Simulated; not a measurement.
## Charge transition levels of F started on a P site in zincblende InP

Supercell of 64 atoms (a = 11.756 Å, b = 11.756 Å, c = 11.756 Å, α = 90.00°, β = 90.00°, γ = 90.00°), the single k point (¼, ¼, ¼) without its symmetry partners, the program with PAW and plane waves, without spin–orbit coupling. Each charge state was relaxed with PBEsol; other functionals are single points on PBEsol atoms; where several starts ran, each row takes the lowest. The valence top and gap of the host come from its small cell on a dense mesh, with the band extrema sought between the mesh points, lined up by the mean potential. Energies hold the monopole and alignment terms (assumed dielectric constant 12.5) and put the Fermi level at the host's valence top.

PBEsol (host gap 0.57 eV):

```
charge  energy less that of q = +2 (eV)  moment (μB)  nearest atoms to the placed atom or the middle of the vacant sites (Å)
    +2                            0.000  0 (no spin)                                      In 2.24, In 2.25, In 3.42, In 3.45
    +1                            0.459          1.0                                      In 2.23, In 2.32, In 2.99, In 2.99
     0                            0.522  0 (no spin)                                      In 2.20, In 2.23, In 3.03, In 3.04
   −1*                            1.695          1.0                                      In 2.19, In 2.19, In 3.06, In 3.07
```

Task: Where do the PBEsol transition levels lie? A level (q/q′) is [E(q′) − E(q)]/(q − q′).

Result: Among the charges computed, from the valence top: (+2/0) at 0.26 eV; (0/−1) at 1.17 eV (with a starred state), above the gap. The state +1 is never the lowest among those computed.

Task: With a host gap of 1.44 eV, estimate where HSE06 puts the levels of the charges +2, 0.

Result: Among the charges computed, from the valence top: (+2/0) at 0.72 eV, across charges that are missing here (it is a level only if those are never the lowest).

HSE06 (host gap 1.44 eV):

| charge | energy less that of q = +2 (eV) | moment (μB) | nearest atoms to the placed atom or the middle of the vacant sites (Å) |
| --- | --- | --- | --- |
| +2 | 0.000 | 0 (no spin) | In 2.24, In 2.25, In 3.42, In 3.45 |
| 0 | 1.436 | 0 (no spin) | In 2.20, In 2.23, In 3.03, In 3.04 |

r²SCAN (host gap 1.11 eV):

```csv
charge,energy less that of q = +2 (eV),moment (μB),nearest atoms to the placed atom or the middle of the vacant sites (Å)
+2,0.000,0 (no spin),"In 2.24, In 2.25, In 3.42, In 3.45"
+1,0.632,1.0,"In 2.23, In 2.32, In 2.99, In 2.99"
0,0.767,0 (no spin),"In 2.20, In 2.23, In 3.03, In 3.04"
−1,2.232,1.0,"In 2.19, In 2.19, In 3.06, In 3.07"
```

Task: Where do the r²SCAN transition levels lie? A level (q/q′) is [E(q′) − E(q)]/(q − q′).

Result: Among the charges computed, from the valence top: (+2/0) at 0.38 eV; (0/−1) at 1.47 eV, above the gap. The state +1 is never the lowest among those computed.

* the charge sits partly or wholly in a band of the host, so this cell can't place a level with this state, and a match or miss with it says little.

A level within a few tenths of an eV of an edge may be shallow, or near the edge only because that functional's gap is too small. A cell of this size at one k point can't place a shallow carrier.

Each state relaxed from few starts and may have missed a lower structure; the structure can change with the charge, also beyond the atoms listed.

By PBEsol the host's top filled band at this k point lies 0.19 eV below the valence top and its lowest empty band 0.89 eV above the conduction edge. A charge in those bands shifts the levels by as much, and the point-charge term doesn't apply to it.

A level outside the gap means that one of its two charge states isn't stable for a Fermi level in the gap, in this cell.

Fluorine on the P site acts as a deep two-electron donor rather than a source of free electrons. PBEsol and r²SCAN both favour +2 and neutral over +1, the mark of negative-U behaviour. Fluorine needs only one electron to complete its shell, and its 2p states lie deep, so the electrons that change the charge probably occupy In-derived dangling-bond orbitals. Two short In–F contacts persist in every charge state, while the next two In atoms move from about 3.4 Å to 3.0 Å from F with the first captured electron. This suggests that bonding between these In atoms lowers the orbital, so that the second electron enters at less cost despite the repulsion.

The (+2/0) level stays inside the gap with all three functionals, but its relative position varies from the lower part in r²SCAN to the middle in HSE06. Within these states, the defect would compensate acceptors in p-type material. Whether fluorine prefers this site to an interstitial one remains open without formation energies.

Run times: 25 of the runs behind this needed 0.8 s to 16 min of wall time each (median 21 s), on 4 to 8 threads of AMD EPYC 7R13 or Arm Neoverse V2 (where recorded), plus one NVIDIA GB300 or H100 GPU for 19 of the runs. For example: PBEsol single point (5 runs), 0.8 to 24 s each on 7 to 8 threads, plus one NVIDIA GB300 GPU for 3 of the runs; r2SCAN single point (9 runs), 1.5 to 38 s each on 4 to 8 threads, plus one NVIDIA GB300 or H100 GPU for 7 of the runs; PBEsol relaxation (3 runs, 64 atoms), 34 to 54 s each on one NVIDIA H100 GPU, with 4 threads; HSE06 single point (7 runs), 4.6 s to 16 min each on 4 to 8 threads, plus one NVIDIA GB300 or H100 GPU for 5 of the runs. Launch command of the longest: `dft run in.yaml --threads 8 --pin off --max-ram 118750MiB --runs-dir r --events-out ev --progress --plain --backend cuda --devices 0,`. The times give a sense of scale, and aren't a controlled comparison. Some machines were shared, and the program was a development build.
